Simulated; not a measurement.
ZnS as a honeycomb monolayer, relaxed with r2SCAN: 7 runs, each a calculation of independent-particle optics. The sheet's in-plane cell has a = 3.851 Å, b = 3.851 Å (γ = 120.0°), and its outermost atoms lie 0.00 Å apart along the normal. Zn has 3 S at 2.22 Å; S has 3 Zn at 2.22 Å. Values at 0 K without nuclear motion; spin polarisation is off, and the phase may be a hypothetical one.

```yaml
crystal:
  lattice:
    - [3.85069, 0.00000, 0.00000]
    - [-1.92535, 3.33480, 0.00000]
    - [0.00000, 0.00000, 24.60000]
  atoms:
    - { symbol: Zn, position: [0.33333, 0.66667, 0.33332] }
    - { symbol: S, position: [0.66667, 0.33333, 0.33335] }
```
Two periodic directions, a and b.

On meshes this coarse, single peaks can be features of the mesh. No local fields, no excitons; the zone sum runs over the cells of the mesh, and ε∞ includes the bands left out of the spectrum. Up to four peaks are listed, those above 15 % of the tallest and inside the complete range; the four can differ from row to row. Rows marked drawn have settings drawn at random (some not listed).

| functional | k mesh | broadening (eV) | scissors (eV) | range (eV) | settings | direct gap on the mesh before scissors (eV) | ε∞ xx | ε∞ yy | ε∞ zz | complete up to (eV) | tallest peaks of mean ε₂ (eV) |
| --- | --- | --- | --- | --- | --- | --- | --- | --- | --- | --- | --- |
| PBE | 12×12×1 | 0.1 | 0.00 | 0–15 | chosen | 2.65 | 1.79 | 1.79 | 1.33 | 15.0 | 5.05 5.75 7.10 7.85 |
| r2SCAN | 12×12×1 | 0.1 | 0.00 | 0–15 | chosen | 3.21 | 1.67 | 1.67 | 1.31 | 15.0 | 5.55 6.25 7.60 8.30 |
| LDA | 12×12×1 | 0.1 | 0.00 | 0–15 | chosen | 2.48 | 1.84 | 1.84 | 1.34 | 15.0 | 4.90 5.60 7.00 7.70 |
| PBE | 12×12×1 | 0.1 | 1.28 (to HSE06) | 0–15 | chosen | 2.65 | 1.64 | 1.64 | 1.29 | 15.0 | 6.35 7.00 8.40 9.10 |
| LDA | 12×12×1 | 0.05 | 0.60 | 2–6 | drawn | 2.48 | 1.76 | 1.76 | 1.32 | 6.0 | 3.20 5.60 |
| PBEsol | 6×6×1 | 0.03 | 0.00 | 2–15 | drawn | 2.60 | 1.81 | 1.81 | 1.33 | 15.0 | 5.00 5.65 7.00 |
| PBE | 12×12×1 | 0.05 | 2.50 | 0.5–15 | drawn | 2.65 | 1.54 | 1.54 | 1.26 | 15.0 | 7.60 8.20 9.60 10.30 |

A sheet's ε refers to the whole height of the cell: ε − 1 falls as one over that height, zz lacks the depolarisation, and means are over the plane.

Cost: 7 timed runs behind this (inputs of 2 atoms) took 20 to 84 s of wall time each (median 45 s), on 4 threads of Arm Neoverse V1. Launch command: `dft run input.yaml --threads 4 --pin off --max-ram 5529MiB --backend cpu --events-out ev --progress --plain --runs-dir out`. The hosts were shared with other jobs. The program was a development build.
